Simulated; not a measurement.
# Polymorphs of SiPd3Pt

Level of theory: DFT PBE, scalar-relativistic, plane waves, PAW. Settings: cutoff 420 eV, Γ-centred meshes spaced at most about 0.3 Å⁻¹, and about 0.25 Å⁻¹ or finer for metals (2π included), Gaussian smearing. No spin polarisation.

Formation energies are uncorrected and refer to the elements' standard structures at the same level.

These are static total energies at zero pressure. The comparison covers the computed candidates alone. Spin–orbit coupling, which can matter for Pt, is left out.

Invented guesses were relaxed alike, and ends that match in structure were merged. ΔE counts from the first row. Coordination counts Pd or Pt atoms around Si (for each partner element, those within 1.25 times its shortest distance or 1.15 times the sum of covalent radii, where it is the nearest in units of that sum or under 1.3; a plus sign parts groups by distance over the sum of covalent radii; the shortest distance is added where it exceeds 1.18 times the sum of covalent radii). The ends were matched against large subsets of the Crystallography Open Database and the Materials Project, so a missing match doesn't prove that a structure is unreported.

| # | reached from | type and space group | atoms | Å³/atom | coordination | ΔE (meV/atom) | gap on mesh (eV) | in databases |
| --- | --- | --- | --- | --- | --- | --- | --- | --- |
| 1 | Mn3GaC type (Pm-3m) | antiperovskite, Pm-3m (No. 221) | 5 | 17.6 | Si 6 | 0 | 0.00 | no match |
| 2 | random cell | P6/mmm (No. 191) | 5 | 20.7 | Si 2+6 | 102 | 0.00 | no match |
| 3 | ErBRh3 type (Pm-3m) | antiperovskite, Pm-3m (No. 221) | 5 | 23.0 | Si 12 from 3.4 Å | 980 | 0.00 | no match |

The lowest: Space group Pm-3m (No. 221), cubic, a = 4.447 Å. Si has 6 Pd at 2.22 Å; around Pd lie 2 Si at 2.22 Å, 4 Pt at 3.14 Å and 8 Pd at 3.14 Å; around Pt lie 12 Pd at 3.14 Å. Its energy over the elements is +0.23 eV/atom. A positive value: parting into the elements would lower its energy. An observed structure of this formula, if there is one, may be missing.

```cif
data_structure
_symmetry_space_group_name_H-M 'P 1'
_symmetry_Int_Tables_number 1
_cell_length_a 4.4475
_cell_length_b 4.4475
_cell_length_c 4.4475
_cell_angle_alpha 90.000
_cell_angle_beta 90.000
_cell_angle_gamma 90.000
_cell_volume 87.97
loop_
_atom_site_label
_atom_site_type_symbol
_atom_site_fract_x
_atom_site_fract_y
_atom_site_fract_z
_atom_site_occupancy
Si1 Si 0.50000 0.50000 0.50000 1
Pd1 Pd 0.00000 0.50000 0.50000 1
Pd2 Pd 0.50000 0.00000 0.50000 1
Pd3 Pd 0.50000 0.50000 0.00000 1
Pt1 Pt 0.00000 0.00000 0.00000 1
```

The second: Space group P6/mmm (No. 191), hexagonal, a = 5.163 Å, c = 4.485 Å. Around Si lie 2 Pt at 2.24 Å and 6 Pd at 2.58 Å; Pd is surrounded by 4 Pd at 2.58 Å and 2 Si at 2.58 Å; around Pt lie 2 Si at 2.24 Å and 12 Pd at 3.42 Å. Counting Pd or Pt atoms around Si, the first has Si 6 and the second has Si 2+6. Cells relaxed within their symmetry can be saddle points.

```yaml
crystal:
  lattice:
    - [5.16272, 0.00000, 0.00000]
    - [-2.58136, 4.47105, 0.00000]
    - [0.00000, 0.00000, 4.48548]
  atoms:
    - { symbol: Si, position: [0.00000, 0.00000, 0.00000] }
    - { symbol: Pd, position: [0.50000, 0.00000, 0.00000] }
    - { symbol: Pd, position: [0.00000, 0.50000, 0.00000] }
    - { symbol: Pd, position: [0.50000, 0.50000, 0.00000] }
    - { symbol: Pt, position: [0.00000, 0.00000, 0.50000] }
```

Some structure types and database cells were kept out of the candidates from the start, so a known form may be missing.
